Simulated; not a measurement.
Sr₃ScB₃O₉ — core-level photoemission

Cell: a COD entry, its atoms then relaxed with PBE in this cell; a hole's nearest image is 7.6 Å away.

Space group R-3:H (No. 148); a = 12.1350, c = 9.1840 Å, γ = 120.00°.

| site | Wyckoff | site symmetry | x | y | z |
| --- | --- | --- | --- | --- | --- |
| Sr1 | 18f | 1 | 0.7070 | 0.8038 | 0.6419 |
| Sc7 | 3b | -3. | 0.0000 | 0.0000 | 0.5000 |
| Sc8 | 3a | -3. | 0.0000 | 0.0000 | 0.0000 |
| B9 | 18f | 1 | 0.1936 | 0.1370 | 0.7667 |
| O15 | 18f | 1 | 0.4889 | 0.7009 | 0.5277 |
| O21 | 18f | 1 | 0.6718 | 0.5984 | 0.5189 |
| O27 | 18f | 1 | 0.0528 | 0.1652 | 0.3807 |

One atom of each set is listed; the run and its k-mesh use a cell of 32 atoms with edges of 7.65, 7.65, 7.65 Å.

Level of theory: DFT, PBE, plane waves and PAW, scalar-relativistic, 420 eV cutoff, Γ-centred 3×3×3 k-points, fixed occupations.

Each value is a total-energy difference between the cell with one core hole and the ground state (ΔSCF), the electron removed. The valence electrons get no spin in the cell with the hole, so they can't polarise against the unpaired core electron; that puts absolute values high, by some tenths of an eV and in some cases by about 1 eV. These are bare differences without image correction or alignment, so only shifts between sites of one element carry meaning.

Ground-state potentials at the Sc nuclei, against atom 7:

```
atom    first shell  ΔV (V)
   8  6 O at 2.14 Å    0.59
   7  6 O at 2.08 Å    0.00
```

**Question.** The potential gives the initial-state shift. What are the full Sc 2p shifts against atom 7, with the screening of the hole?

**Answer.** atom 8: 0.40 eV (final-state part -0.19 eV).

Shifts between sites are good to a few tenths of an eV; absolute PBE values can be off by an eV or more, and the 3d and 4f lines of heavy atoms by several eV. Multiplets, satellites and widths aren't calculated.

Hardware: 1 thread of Arm Neoverse V1 (aarch64; 8 cores open to the job, memory cap 3.0 GiB, no GPU), a shared host with a load of 0.3 a core. Wall time 13 min, CPU time 13 min, peak memory 1 GiB.
